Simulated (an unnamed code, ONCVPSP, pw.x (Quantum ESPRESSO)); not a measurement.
## Equation-of-state test of one ONCV potential (Cu)

ONCVPSP 4.0.1.1 (patched build) input, shortened (lines: element, Z, core and valence counts, functional; n l f; lmax; l rc ep ncon nbas qcut; lloc lpopt rc5 dvloc0; l nproj debl; icmod fcfact rcfact), PBE, scalar-relativistic:

```
  Cu 29.00    5    2        4      upf
    1    0    2.00
    2    0    2.00
    2    1    6.00
    3    0    2.00
    3    1    6.00
    3    2   10.00
    4    0    1.00
    2
    0    2.15    0.00    4    7    3.90
    1    2.25    0.40    4    7    3.30
    2    1.60    0.00    5    9   12.00
    4    4    1.10    0.00
    0    2    2.30
    1    2    3.10
    2    2    1.10
    1    0.70    0.00
```

Crystal test: bcc Cu in pw.x 7.5, no spin, 16³ k-points, Fermi–Dirac smearing 0.01 Ry, cutoffs 135/540 Ry. The reference is all-electron LAPW (unnamed code) with the same functional, mesh and smearing; V0 and B0 come from Birch–Murnaghan fits to the pressures at five volumes. Errors are pseudo minus all-electron; Δ is the rms difference of the E(V) curves that follow from these fits, minima aligned, over ±6 % about the mean V0. Mesh and smearing are coarse, so the numbers serve the comparison and aren't converged zero-temperature values; the lattice is a test structure that the element need not adopt.

All-electron: a0 = 2.885 Å (V0 = 12.01 Å³/atom), B0 = 138.4 GPa.

Task: How far does the potential miss the all-electron equation of state?

Result: mean pressure error (GPa): -1.61; a0 (Å): 2.875; a0 error (%): -0.35; B0 error (%): +17.6; Δ (meV/atom): 4.1. This is a poor potential for the solid. Atomic configuration tests: 1 of 4 tests not solved or not reliable.

```csv
V (Å³/atom),P all-electron (GPa),P pseudo (GPa)
11.418,7.97,7.23
11.719,3.63,2.37
12.019,-0.10,-1.78
12.319,-3.30,-5.32
12.620,-6.04,-8.37
```

Task: At the middle volume, how do free energy and pressure move when the wave cutoff is lowered (ecutrho kept at four times it)?

Result:

| cutoff (Ry) | shift of F (meV/atom) | shift of P (GPa) |
| --- | --- | --- |
| 61 | +30472.2 | -1370.70 |
| 81 | +4299.8 | -353.71 |
| 108 | +96.0 | -15.86 |

The run at the middle volume (145 k-points, 10 iterations) took about 1.8 min on one core of a shared host (Neoverse-N1, 64 threads, 124 GiB, load 58).
